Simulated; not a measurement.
Ga4SbAs3: competing structures

Theory: DFT PBE, scalar-relativistic, plane waves, PAW. All cells share a 420 eV cutoff and Γ-centred k meshes spaced at most about 0.3 Å⁻¹ (about 0.25 or finer for metals, 2π included). No spin polarisation.

The zero of energy is the elements' standard structures at the same level; no fitted shifts are applied.

These are static total energies at zero pressure. Only the structures computed here compete, so a lower one can exist. The k mesh leaves some 4 meV/atom of noise in the energy of each metallic cell. Spin–orbit coupling, which can matter for Sb, is left out. The zero gap of P-4m2, P-43m, P3m1 may come from the functional, which often closes small gaps. The reference form of As is held partly by dispersion forces, which this level lacks.

Invented guesses were relaxed alike, and ends that match in structure were merged. ΔE counts from the first row. Coordination counts As or Sb atoms around Ga (for each partner element, those within 1.25 times its shortest distance or 1.15 times the sum of covalent radii, where it is the nearest in units of that sum or under 1.3). The ends were matched against large subsets of the Crystallography Open Database and the Materials Project, so a missing match doesn't prove that a structure is unreported.

```
#                            reached from  type and space group  atoms  Å³/atom  coordination  ΔE (meV/atom)  gap on mesh (eV)  in databases
1  Sb and As ordered on zinc blende sites       P-4m2 (No. 115)      8     25.2          Ga 4              0              0.00      no match
2  Sb and As ordered on zinc blende sites       P-43m (No. 215)      8     25.3          Ga 4              3              0.00      no match
3     Sb and As ordered on wurtzite sites        P3m1 (No. 156)      8     25.2          Ga 4             17              0.00      no match
```

The first two are tied within the noise. The first: Space group P-4m2 (No. 115), tetragonal, a = 4.148 Å, c = 11.729 Å. Ga on its first site has 2 As at 2.51 Å and 2 Sb at 2.63 Å; Ga on its second site has 4 As at 2.51 Å; Sb has 4 Ga at 2.63 Å; As on a site of symmetry 2mm is surrounded by 4 Ga at 2.51 Å; As on a site of symmetry -4m2 is surrounded by 4 Ga at 2.51 Å. Its energy over the elements is −0.28 eV/atom. A negative formation energy is needed for stability but isn't enough: competing phases decide. An observed structure of this formula, if there is one, may be missing.

```
Ga Sb As
1.0
     4.14844    0.00000    0.00000
     0.00000    4.14844    0.00000
     0.00000    0.00000   11.72929
Ga Sb As
4 1 3
Direct
  0.50000 0.00000 0.63853
  0.00000 0.50000 0.87965
  0.50000 0.00000 0.12036
  0.00000 0.50000 0.36147
  0.50000 0.50000 0.50000
  0.00000 0.00000 0.75904
  0.50000 0.50000 0.00000
  0.00000 0.00000 0.24097
```

The second: Space group P-43m (No. 215), cubic, a = 5.868 Å. Ga has 3 As at 2.51 Å and 1 Sb at 2.62 Å; Sb has 4 Ga at 2.62 Å; around As lie 4 Ga at 2.51 Å. Counting As or Sb atoms around Ga, the first and the second both have Ga 4. Shaken at random and relaxed again, row 1 came back. Shaken at random and relaxed again, row 2 came back. Cells without such a test can be saddle points.

```
Ga Sb As
1.0
     5.86765    0.00000    0.00000
     0.00000    5.86765    0.00000
     0.00000    0.00000    5.86765
Ga Sb As
4 1 3
Direct
  0.74179 0.74179 0.25821
  0.74179 0.25821 0.74179
  0.25821 0.74179 0.74179
  0.25821 0.25821 0.25821
  0.00000 0.00000 0.00000
  0.00000 0.50000 0.50000
  0.50000 0.00000 0.50000
  0.50000 0.50000 0.00000
```
